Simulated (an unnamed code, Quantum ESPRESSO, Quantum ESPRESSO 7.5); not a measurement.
## Ballistic transmission: Na chain with a N atom on top of one atom

Aim: the zero-bias transmission with pwcond for this junction: Na chain with a N atom on top of one atom.

Calculated with Quantum ESPRESSO 7.5; plane-wave DFT, PBEsol, GBRV ultrasoft pseudopotentials (cross-check by the unnamed code with PAW datasets).

## Step 1: Starting point

The cell holds 14 atoms: 13 Na and 1 N. Cell: a = 7.500 Å, b = 7.500 Å, c = 42.900 Å, α = 90.0°, β = 90.0°, γ = 90.0°. Regions: left lead, 6 atoms (6 Na); channel, 2 atoms (1 Na and 1 N); right lead, 6 atoms (6 Na). Vacuum lies along a and b. The structure is stacked along c, and the current runs across the ab planes.

## Step 2: Self-consistent run

One periodic cell holds a stretch of lead, the junction and more lead; the atoms stay as built.

File scf.in:

```
&control
  prefix = 'scf'
  outdir = './out'
  pseudo_dir = './pseudo'
  calculation = 'scf'
  tprnfor = .true.
/
&system
  ibrav = 0
  nat = 14
  ntyp = 2
  ecutwfc = 34
  ecutrho = 170
  occupations = 'smearing'
  smearing = 'mv'
  degauss = 0.01
/
&electrons
  conv_thr = 1e-07
  mixing_beta = 0.25
  electron_maxstep = 120
  mixing_mode = 'local-TF'
/
ATOMIC_SPECIES
  Na  22.9898  na_pbesol_v1.5.uspp.F.UPF
  N   14.0070  n_pbesol_v1.2.uspp.F.UPF
CELL_PARAMETERS angstrom
  7.50000000000000 0.00000000000000 0.00000000000000
  0.00000000000000 7.50000000000000 0.00000000000000
  0.00000000000000 0.00000000000000 42.89999999999999
ATOMIC_POSITIONS crystal
  Na  0.500000000000 0.500000000000 0.000000000000
  Na  0.500000000000 0.500000000000 0.076923076923
  Na  0.500000000000 0.500000000000 0.153846153846
  Na  0.500000000000 0.500000000000 0.230769230769
  Na  0.500000000000 0.500000000000 0.307692307692
  Na  0.500000000000 0.500000000000 0.384615384615
  Na  0.500000000000 0.500000000000 0.461538461538
  N   0.769346667000 0.500000000000 0.461538461538
  Na  0.500000000000 0.500000000000 0.538461538462
  Na  0.500000000000 0.500000000000 0.615384615385
  Na  0.500000000000 0.500000000000 0.692307692308
  Na  0.500000000000 0.500000000000 0.769230769231
  Na  0.500000000000 0.500000000000 0.846153846154
  Na  0.500000000000 0.500000000000 0.923076923077
K_POINTS automatic
  1 1 3 0 0 0
```

The run is started by

```sh
$ OMP_NUM_THREADS=1 mpirun -n 4 pw.x -nk 1 -in scf.in > scf.out
```

The log of the run:

```text
Program PWSCF v.7.5 starts
[citation notice left out]

     Parallel version (MPI & OpenMP), running on       4 processor cores
     Number of MPI processes:                 4
     Threads/MPI process:                     1

     MPI processes distributed on     1 nodes
[...]
Current dimensions of program PWSCF are:
     Max number of different atomic species (ntypx) = 10
     Max number of k-points (npk) =  40000
     Max angular momentum in pseudopotentials (lmaxx) =  4
     Message from routine setup:
     using ibrav=0 with symmetry is DISCOURAGED, use correct ibrav instead

     R & G space division:  proc/nbgrp/npool/nimage =       4
     Subspace diagonalization in iterative solution of the eigenvalue problem:
     a serial algorithm will be used

     Parallelization info
     --------------------
     sticks:   dense  smooth     PW     G-vecs:    dense   smooth      PW
     Min         677     544    138               152385   109042   13842
     Max         678     545    139               152418   109061   13857
     Sum        2709    2177    553               609581   436197   55399

     Using Slab Decomposition

     bravais-lattice index     =            0
     lattice parameter (alat)  =      14.1729  a.u.
     unit-cell volume          =   16284.5747 (a.u.)^3
     number of atoms/cell      =           14
     number of atomic types    =            2
     number of electrons       =       122.00
     number of Kohn-Sham states=           73
     kinetic-energy cutoff     =      34.0000  Ry
     charge density cutoff     =     170.0000  Ry
     scf convergence threshold =      1.0E-07
     mixing beta               =       0.2500
     number of iterations used =            8  local-TF  mixing
     Exchange-correlation= SLA  PW   PSX  PSC
                           (   1   4  10   8   0   0   0)

     celldm(1)=  14.172946  celldm(2)=   0.000000  celldm(3)=   0.000000
     celldm(4)=   0.000000  celldm(5)=   0.000000  celldm(6)=   0.000000

     crystal axes: (cart. coord. in units of alat)
               a(1) = (   1.000000   0.000000   0.000000 )
               a(2) = (   0.000000   1.000000   0.000000 )
               a(3) = (   0.000000   0.000000   5.720000 )

     reciprocal axes: (cart. coord. in units 2 pi/alat)
               b(1) = (  1.000000  0.000000  0.000000 )
               b(2) = (  0.000000  1.000000  0.000000 )
               b(3) = (  0.000000  0.000000  0.174825 )

     PseudoPot. # 1 for Na read from file:
     ./pseudo/na_pbesol_v1.5.uspp.F.UPF
     Pseudo is Ultrasoft, Zval =  9.0
     Generated by new atomic code, or converted to UPF format
     Using radial grid of  819 points,  5 beta functions with:
                l(1) =   0
                l(2) =   0
                l(3) =   1
                l(4) =   1
                l(5) =   2
     Q(r) pseudized with  8 coefficients,  rinner =    1.250   1.250   1.250
                                                       1.250   1.250

     PseudoPot. # 2 for N  read from file:
     ./pseudo/n_pbesol_v1.2.uspp.F.UPF
     Pseudo is Ultrasoft + core correction, Zval =  5.0
     Generated by new atomic code, or converted to UPF format
     Using radial grid of  729 points,  4 beta functions with:
                l(1) =   0
                l(2) =   0
                l(3) =   1
                l(4) =   1
     Q(r) pseudized with  8 coefficients,  rinner =    0.900   0.900   0.900

     atomic species   valence    mass     pseudopotential
     Na                9.00    22.98980     Na( 1.00)
     N                 5.00    14.00700     N ( 1.00)

      2 Sym. Ops. (no inversion) found

   Cartesian axes

     site n.     atom                  positions (alat units)
         1        Na     tau(   1) = (   0.5000000   0.5000000   0.0000000  )
         2        Na     tau(   2) = (   0.5000000   0.5000000   0.4400000  )
         3        Na     tau(   3) = (   0.5000000   0.5000000   0.8800000  )
         4        Na     tau(   4) = (   0.5000000   0.5000000   1.3200000  )
         5        Na     tau(   5) = (   0.5000000   0.5000000   1.7600000  )
         6        Na     tau(   6) = (   0.5000000   0.5000000   2.2000000  )
         7        Na     tau(   7) = (   0.5000000   0.5000000   2.6400000  )
         8        N      tau(   8) = (   0.7693467   0.5000000   2.6400000  )
         9        Na     tau(   9) = (   0.5000000   0.5000000   3.0800000  )
        10        Na     tau(  10) = (   0.5000000   0.5000000   3.5200000  )
        11        Na     tau(  11) = (   0.5000000   0.5000000   3.9600000  )
        12        Na     tau(  12) = (   0.5000000   0.5000000   4.4000000  )
        13        Na     tau(  13) = (   0.5000000   0.5000000   4.8400000  )
        14        Na     tau(  14) = (   0.5000000   0.5000000   5.2800000  )

     number of k points=     2  Marzari-Vanderbilt smearing, width (Ry)=  0.0100
                       cart. coord. in units 2pi/alat
        k(    1) = (   0.0000000   0.0000000   0.0000000), wk =   0.6666667
        k(    2) = (   0.0000000   0.0000000   0.0582751), wk =   1.3333333

     Dense  grid:   609581 G-vectors     FFT dimensions: (  60,  60, 360)

     Smooth grid:   436197 G-vectors     FFT dimensions: (  54,  54, 320)

     Estimated max dynamical RAM per process >     507.56 MB

     Estimated total dynamical RAM >       1.98 GB

     Initial potential from superposition of free atoms

     starting charge     121.9164, renormalised to     122.0000

     negative rho (up, down):  1.378E-05 0.000E+00
     Starting wfcs are   69 randomized atomic wfcs +    4 random wfcs

     total cpu time spent up to now is        2.1 secs

     per-process dynamical memory:   171.3 Mb

     Self-consistent Calculation

     iteration #  1     ecut=    34.00 Ry     beta= 0.25
     Davidson diagonalization with overlap
     ethr =  1.00E-02,  avg # of iterations =  8.0

     negative rho (up, down):  4.014E-08 0.000E+00

     total cpu time spent up to now is        8.0 secs

     total energy              =   -1256.57439351 Ry
     estimated scf accuracy    <       5.57087083 Ry

     iteration #  2     ecut=    34.00 Ry     beta= 0.25
[...]
negative rho (up, down):  1.349E-02 0.000E+00

[...]
total energy              =   -1255.65997560 Ry
     estimated scf accuracy    <       3.83419499 Ry

     iteration #  3     ecut=    34.00 Ry     beta= 0.25
[...]
negative rho (up, down):  6.431E-05 0.000E+00

[...]
total energy              =   -1255.82188505 Ry
[...]
negative rho (up, down):  1.147E-03 0.000E+00

[...]
total energy              =   -1256.29433713 Ry
     estimated scf accuracy    <       2.38518487 Ry

     iteration #  6     ecut=    34.00 Ry     beta= 0.25
[...]
negative rho (up, down):  1.265E-03 0.000E+00

[...]
total energy              =   -1256.29086304 Ry
     estimated scf accuracy    <       0.85694547 Ry

     iteration #  7     ecut=    34.00 Ry     beta= 0.25
[...]
negative rho (up, down):  1.116E-03 0.000E+00

[...]
total energy              =   -1256.29902935 Ry
     estimated scf accuracy    <       0.03537895 Ry

     iteration #  8     ecut=    34.00 Ry     beta= 0.25
[...]
c_bands:  2 eigenvalues not converged
[...]
negative rho (up, down):  7.819E-04 0.000E+00

[...]
total energy              =   -1256.29690007 Ry
     estimated scf accuracy    <       0.12011250 Ry

     iteration #  9     ecut=    34.00 Ry     beta= 0.25
[...]
negative rho (up, down):  3.877E-04 0.000E+00

[...]
total energy              =   -1256.29253150 Ry
     estimated scf accuracy    <       0.03497147 Ry

     iteration # 10     ecut=    34.00 Ry     beta= 0.25
[...]
negative rho (up, down):  2.942E-04 0.000E+00

[...]
total energy              =   -1256.29867721 Ry
     estimated scf accuracy    <       1.32685537 Ry

     iteration # 11     ecut=    34.00 Ry     beta= 0.25
[...]
negative rho (up, down):  1.144E-04 0.000E+00

[...]
total energy              =   -1256.29912686 Ry
     estimated scf accuracy    <       0.58291587 Ry

     iteration # 12     ecut=    34.00 Ry     beta= 0.25
[...]
negative rho (up, down):  1.974E-07 0.000E+00

[...]
total energy              =   -1256.27848929 Ry
     estimated scf accuracy    <       0.61890192 Ry

     iteration # 13     ecut=    34.00 Ry     beta= 0.25
[...]
negative rho (up, down):  6.245E-08 0.000E+00

[...]
total energy              =   -1256.29177874 Ry
     estimated scf accuracy    <       0.20263766 Ry

     iteration # 14     ecut=    34.00 Ry     beta= 0.25
[...]
negative rho (up, down):  1.587E-08 0.000E+00

[...]
total energy              =   -1256.29169180 Ry
     estimated scf accuracy    <       0.04010998 Ry

[...]
iteration # 17     ecut=    34.00 Ry     beta= 0.25
[...]
total energy              =   -1256.29204049 Ry
     estimated scf accuracy    <       0.00034833 Ry

     iteration # 18     ecut=    34.00 Ry     beta= 0.25
[...]
total energy              =   -1256.29204427 Ry
     estimated scf accuracy    <       0.00001440 Ry

     iteration # 19     ecut=    34.00 Ry     beta= 0.25
[...]
total energy              =   -1256.29204433 Ry
     estimated scf accuracy    <       0.00001878 Ry

     iteration # 20     ecut=    34.00 Ry     beta= 0.25
[...]
total energy              =   -1256.29204499 Ry
     estimated scf accuracy    <       0.00000829 Ry

     iteration # 21     ecut=    34.00 Ry     beta= 0.25
[...]
total energy              =   -1256.29204524 Ry
     estimated scf accuracy    <       0.00000066 Ry

     iteration # 22     ecut=    34.00 Ry     beta= 0.25
[...]
total energy              =   -1256.29204542 Ry
     estimated scf accuracy    <       0.00000013 Ry

     iteration # 23     ecut=    34.00 Ry     beta= 0.25
[...]
total energy              =   -1256.29204547 Ry
     estimated scf accuracy    <       0.00000010 Ry

     iteration # 24     ecut=    34.00 Ry     beta= 0.25
[...]
End of self-consistent calculation

          k = 0.0000 0.0000 0.0000 ( 54471 PWs)   bands (ev):

   -55.7736 -55.7735 -55.6343 -55.6343 -55.5966 -55.5965 -55.5751 -55.5734
   -55.5472 -55.5472 -55.4703 -55.4702 -54.2230 -27.8647 -27.8645 -27.8537
   -27.8537 -27.8324 -27.8322 -27.7221 -27.7221 -27.7121 -27.7121 -27.7121
   -27.7121 -27.6960 -27.6901 -27.6744 -27.6744 -27.6744 -27.6744 -27.6648
   -27.6534 -27.6534 -27.6502 -27.6502 -27.6406 -27.6263 -27.6256 -27.6247
   -27.6247 -27.6246 -27.6246 -27.5564 -27.5563 -27.5476 -27.5476 -27.5476
   -27.5475 -26.3419 -26.3252 -26.3215 -13.3093  -3.1390  -3.0702  -2.9663
    -2.8286  -2.6959  -2.5530  -2.4582  -2.3259  -2.2319  -2.0722  -1.6719
    -1.5161  -0.9389  -0.8923  -0.2554  -0.0823  -0.0796  -0.0445  -0.0124
     0.0096

          k = 0.0000 0.0000 0.0583 ( 54542 PWs)   bands (ev):

   -55.7736 -55.7735 -55.6343 -55.6343 -55.5966 -55.5966 -55.5751 -55.5734
   -55.5472 -55.5472 -55.4703 -55.4702 -54.2230 -27.8648 -27.8645 -27.8537
   -27.8537 -27.8324 -27.8322 -27.7221 -27.7221 -27.7122 -27.7122 -27.7121
   -27.7121 -27.6960 -27.6901 -27.6744 -27.6744 -27.6744 -27.6744 -27.6648
   -27.6534 -27.6534 -27.6502 -27.6502 -27.6407 -27.6264 -27.6257 -27.6247
   -27.6247 -27.6247 -27.6247 -27.5565 -27.5564 -27.5476 -27.5476 -27.5476
   -27.5476 -26.3419 -26.3252 -26.3215 -13.3093  -3.1388  -3.0711  -2.9641
    -2.8327  -2.6885  -2.5712  -2.4244  -2.3259  -2.2836  -2.0055  -1.7726
    -1.3849  -1.1438  -0.6690  -0.4198  -0.0825  -0.0817  -0.0149  -0.0102
     0.0637

     the Fermi energy is    -2.2879 ev

!    total energy              =   -1256.29204551 Ry
     estimated scf accuracy    <       0.00000003 Ry
     smearing contrib. (-TS)   =      -0.00156601 Ry
     internal energy E=F+TS    =   -1256.29047951 Ry

     The total energy is F=E-TS. E is the sum of the following terms:
     one-electron contribution =   -1720.38097932 Ry
     hartree contribution      =     847.46846781 Ry
     xc contribution           =    -186.80855677 Ry
     ewald contribution        =    -196.56941122 Ry

     convergence has been achieved in  24 iterations

     Forces acting on atoms (cartesian axes, Ry/au):

     atom    1 type  1   force =     0.00000464    0.00000000   -0.00037476
     atom    2 type  1   force =     0.00000669    0.00000000    0.00040350
     atom    3 type  1   force =     0.00000771    0.00000000   -0.00041550
     atom    4 type  1   force =    -0.00002599    0.00000000    0.00048283
     atom    5 type  1   force =    -0.00026014    0.00000000   -0.00036734
     atom    6 type  1   force =     0.01072976    0.00000000    0.00638039
     atom    7 type  1   force =    -0.05975636    0.00000000   -0.00000062
     atom    8 type  2   force =     0.03883348    0.00000000    0.00000000
     atom    9 type  1   force =     0.01072826    0.00000000   -0.00637968
     atom   10 type  1   force =    -0.00026538    0.00000000    0.00037102
     atom   11 type  1   force =    -0.00002644    0.00000000   -0.00047824
     atom   12 type  1   force =     0.00000967    0.00000000    0.00041266
     atom   13 type  1   force =     0.00000814    0.00000000   -0.00040231
     atom   14 type  1   force =     0.00000598    0.00000000    0.00036804

     Total force =     0.073432     Total SCF correction =     0.000251

[...]
=------------------------------------------------------------------------------=
   JOB DONE.
=------------------------------------------------------------------------------=
```

Elapsed: 2.1 min, on 4 MPI ranks of Arm Neoverse V2, shared host; peak memory 2 GiB; 8.5 min of CPU time.

Read from the output:

```
free energy  : -17092.7240 eV
Fermi energy : -2.288 eV
```

The program's own clock; routines nest. Time by routine:

```csv
routine,wall time (s),calls
PWSCF,127.3,1
electrons,123.8,1
c_bands,76.49,24
cegterg,75.01,48
h_psi,51.14,206
fftw,44.6,18668
vloc_psi,38.76,206
sum_band,20.97,24
mix_rho,15.86,24
ffts,9.97,2878
calbec,9.26,262
newd,8.21,25
h_psi:calbec,6.07,206
add_vuspsi,6.01,206
```

The run needed 24 iterations to bring the estimated error under 1e-07 Ry; the largest force on any atom, held or free, is 1.54 eV/Å.

[end of part 1 of 4]

[Logs are printed without paths, hosts, clocks, repeated set-up lines and the standing remarks that a program may print on its own settings, such as how far it seeks lower states.]

[Hosts, paths, dates, database ids (printed as entryN), source tags and the programs' standing remarks are cut or masked in the printed files.]

[Maps of the electrostatic potential energy from the unnamed code leave out the sawtooth potential of an applied field or a dipole correction, so their vacuum need not be flat; planar profiles and work functions include it.]
